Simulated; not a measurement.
The calculation used DFT PBE, scalar-relativistic, plane waves, PAW. Settings: cutoff 420 eV, Γ-centred meshes spaced at most about 0.3 Å⁻¹, and about 0.25 Å⁻¹ or finer for metals (2π included), Gaussian smearing. No spin polarisation.

Each guess is relaxed in cell and atoms at zero pressure, on a coarse mesh first where it starts far from rest and then on a converged one. The steps can't lower the symmetry of the start, but it can rise. Energies are static (0 K, no zero-point motion).

Two unrelaxed guesses for CdTeSe4:

A.

```yaml
crystal:
  lattice:
    - [5.57418, 0.00000, 0.00000]
    - [-2.78709, 4.82738, 0.00000]
    - [0.00000, 0.00000, 7.67067]
  atoms:
    - { symbol: Cd, position: [0.00000, 0.00000, 0.00000] }
    - { symbol: Te, position: [0.00000, 0.00000, 0.50000] }
    - { symbol: Se, position: [0.33333, 0.66667, 0.70538] }
    - { symbol: Se, position: [0.66667, 0.33333, 0.70538] }
    - { symbol: Se, position: [0.66667, 0.33333, 0.29462] }
    - { symbol: Se, position: [0.33333, 0.66667, 0.29462] }
```

B.

```yaml
crystal:
  lattice:
    - [0.00000, 4.31919, 4.31919]
    - [4.31919, 0.00000, 4.31919]
    - [4.31919, 4.31919, 0.00000]
  atoms:
    - { symbol: Cd, position: [0.00000, 0.00000, 0.00000] }
    - { symbol: Te, position: [0.75000, 0.75000, 0.75000] }
    - { symbol: Se, position: [0.87355, 0.37548, 0.37548] }
    - { symbol: Se, position: [0.37548, 0.37548, 0.37548] }
    - { symbol: Se, position: [0.37548, 0.87355, 0.37548] }
    - { symbol: Se, position: [0.37548, 0.37548, 0.87355] }
```

Task: Which guess leads to the lower structure, and by how much?

Result: A ends lower, by 174 meV/atom. A: P6/mmm at 34.4 Å³/atom → P6/mmm at 24.0 Å³/atom; B: F-43m at 26.9 Å³/atom → F-43m at 23.5 Å³/atom. Counting Se or Te atoms around Cd (for each partner element, those within 1.25 times its shortest distance or 1.15 times the sum of covalent radii, where it is the nearest in units of that sum or under 1.3; the shortest distance is added where it is long for a bond), the end of A has Cd 14 from 3.3 Å and the end of B has Cd 16 from 3.4 Å. End of A. Conventional cell: a = 4.763 Å, c = 7.328 Å. Cd is surrounded by 12 Se at 3.31 Å and 2 Te at 3.66 Å; Te has 12 Se at 3.30 Å and 2 Cd at 3.66 Å; around Se lie 3 Se at 2.75 Å, 3 Te at 3.30 Å and 3 Cd at 3.31 Å. End of B. Conventional cell: a = 8.265 Å. Cd is surrounded by 12 Se at 3.42 Å and 4 Te at 3.58 Å; around Te lie 12 Se at 3.43 Å and 4 Cd at 3.58 Å; around Se lie 6 Se at 2.87–2.98 Å, 3 Cd at 3.42 Å and 3 Te at 3.43 Å.

Ends held by symmetry can be saddle points. Neither end is the lowest form computed: that has space group P4/mmm (No. 123) and lies 247 meV/atom below the better end. Even the lowest of the cells shown lies +0.38 eV/atom against the elements. These runs have no spin–orbit coupling, which can matter for Te. Some types were kept out of the candidates beforehand, so the set may lack a known form.
